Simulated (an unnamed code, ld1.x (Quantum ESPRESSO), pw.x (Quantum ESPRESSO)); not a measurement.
## W (Z = 74): does the TM potential hold in the solid?

ld1.x (Quantum ESPRESSO) 7.5 input, shortened:

```
&input
   title='W', zed=74., rel=1, dft='PW', iswitch=3,
   config='[Xe] 4f14 5d4 5f-2 6s1.5 6p0.5'
 /
 &inputp
   pseudotype=2, tm=.true., lloc=0,
   nlcc=.false.
 /
4
6P  2  1   0.50   0.00  2.65  2.65  0.0
5D  3  2   4.00   0.00  2.20  2.20  0.0
5F  4  3  -2.00   0.25  2.65  2.65  0.0
6S  1  0   1.50   0.00  2.80  2.80  0.0
 &test
   configts(1)='5d4 6s1.5 6p0.5'
 /
```

Atomic tests: cutoffs needed: 30 Ry and 35 Ry (the cutoffs (Ry, on a coarse ladder) from which the occupation-weighted sum of valence levels, in a spherical-Bessel basis at the reference potential, stays within 10 and 1 mRy of its value at 400 Ry); ghost test: no extra level below or beside the all-electron valence levels (p, d, f, s tested) (spherical-Bessel basis up to 400 Ry, 20 bohr box); largest excitation error: +24 meV (all-electron minus pseudo) for 5d4 6s0 6p0, out of 7 test configurations.

Crystal test: sc W in pw.x 7.5, no spin, 13³ k-points, Fermi–Dirac smearing 0.01 Ry, cutoffs 45/180 Ry. The lattice is a test structure that the element need not adopt, and mesh and smearing are coarse.

pw.x input:

```
&control
  calculation='scf', prefix='x', pseudo_dir='./', outdir='./tmp', tstress=.true., disk_io='low'
/
&system
  ibrav=0, nat=1, ntyp=1, ecutwfc=45, ecutrho=180, nbnd=10,
  occupations='smearing', smearing='fd', degauss=0.01
/
&electrons
  conv_thr=1e-09, mixing_beta=0.4, electron_maxstep=70
/
ATOMIC_SPECIES
W 1.0 W.UPF
CELL_PARAMETERS angstrom
  2.59817426 0.00000000 0.00000000
  0.00000000 2.59817426 0.00000000
  0.00000000 0.00000000 2.59817426
ATOMIC_POSITIONS crystal
W 0.0000 0.0000 0.0000
K_POINTS automatic
13 13 13 0 0 0
```

```bash
pw.x < W.scf.in > W.scf.out
```

How does the run end?

It converges; the pressure is -7.49 GPa against -2.36 GPa from all-electron LAPW. The largest radius (2.80 bohr) exceeds half the bond length (2.45 bohr), so the spheres overlap, which is one possible source of error among others. This is a poor potential for the solid. The log shows:

```
     lattice parameter (alat)  =       4.9098  a.u.
     unit-cell volume          =     118.3590 (a.u.)^3
     number of electrons       =         6.00
     number of Kohn-Sham states=           10
     kinetic-energy cutoff     =      45.0000  Ry
     charge density cutoff     =     180.0000  Ry
     scf convergence threshold =      1.0E-09
     Exchange-correlation= PW
     number of k points=    84  Fermi-Dirac smearing, width (Ry)=  0.0100
     iteration #  1     ecut=    45.00 Ry     beta= 0.40
     total energy              =     -15.55027195 Ry
     estimated scf accuracy    <       0.01876383 Ry
     iteration #  2     ecut=    45.00 Ry     beta= 0.40
     total energy              =     -15.55043084 Ry
     estimated scf accuracy    <       0.00535114 Ry
     iteration #  3     ecut=    45.00 Ry     beta= 0.40
     total energy              =     -15.55073289 Ry
     estimated scf accuracy    <       0.00022994 Ry
     iteration #  4     ecut=    45.00 Ry     beta= 0.40
     total energy              =     -15.55074932 Ry
     estimated scf accuracy    <       0.00000090 Ry
     iteration #  5     ecut=    45.00 Ry     beta= 0.40
     total energy              =     -15.55074989 Ry
     estimated scf accuracy    <       0.00000015 Ry
     iteration #  6     ecut=    45.00 Ry     beta= 0.40
     total energy              =     -15.55074990 Ry
     estimated scf accuracy    <          6.4E-09 Ry
     iteration #  7     ecut=    45.00 Ry     beta= 0.40
     the Fermi energy is    13.2608 ev
!    total energy              =     -15.55074991 Ry
     estimated scf accuracy    <          3.6E-10 Ry
     smearing contrib. (-TS)   =      -0.00362597 Ry
     The total energy is F=E-TS. E is the sum of the following terms:
     one-electron contribution =       8.85692981 Ry
     hartree contribution      =       0.43177868 Ry
     xc contribution           =      -4.03214924 Ry
     ewald contribution        =     -20.80368318 Ry
     convergence has been achieved in   7 iterations
          total   stress  (Ry/bohr**3)                   (kbar)     P=      -74.93
```

One of the runs behind this took 2.3 s of wall time on one thread of Arm Neoverse V1. The machine was shared with other jobs, which can slow a run.
